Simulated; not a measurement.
The calculation used an electronic-structure code, DFT PBE+D3(BJ), scalar-relativistic, plane waves, PAW. All cells share a 420 eV cutoff and Γ-centred k meshes spaced at most about 0.3 Å⁻¹ (about 0.25 or finer for metals, 2π included). No spin polarisation in the final relaxations.

These are static total energies at zero pressure. Both are relaxed sheets, periodic along a and b.

Compare these two cells of CdTe, each relaxed at this level.

A.

```xyz
2
Lattice="3.0257 0.0000 0.0000 0.0000 3.0257 0.0000 0.0000 0.0000 31.5700" Properties=species:S:1:pos:R:3 pbc="T T F"
Cd    0.0000    0.0000    7.4938
Te    0.0000    0.0000   10.5062
```

B.

```xyz
2
Lattice="3.0380 0.0000 0.0000 0.0000 3.0380 0.0000 0.0000 0.0000 31.5700" Properties=species:S:1:pos:R:3 pbc="T T F"
Cd    0.0000    0.0000    7.5256
Te    1.5190    1.5190   10.4744
```

Question: Which form is favoured at zero pressure, and by what margin per atom?

Answer: A is lower, by 51 meV/atom. A has layer group p4mm (No. 55), 4.6 Å²/atom and no gap on its mesh; B has layer group p4mm (No. 55), 4.6 Å²/atom and no gap. Counting Te atoms around Cd (those within 1.25 times the shortest such distance or 1.15 times the sum of covalent radii; the shortest distance is added where it is long for a bond), A has Cd 1 and B has Cd 4 from 3.6 Å. A holds Te–Te nets (shortest 3.03 Å); in B the shortest Te–Te distance is 3.04 Å, near bonding range too. Even the lower one lies +0.27 eV/atom against the reference forms of the elements (uncorrected), so neither is stable at this level. Both come from invented guesses.

These runs have no spin–orbit coupling, which can matter for Te. Cells relaxed within their symmetry can be saddle points.

Timing: of two of the runs behind this (PBE+D3(BJ) cell relaxation; inputs of 2 atoms), the shorter took 3.2 min of wall time and the longer 3.4 min, on one thread of Intel Xeon Platinum 8488C (Sapphire Rapids). Launch command: `dft run input.yaml --threads 1 --pin off --max-ram 2048MiB --backend cpu --events-out ev --progress --plain --runs-dir out`. The hosts were shared, so the times are rough. The program was a development build.
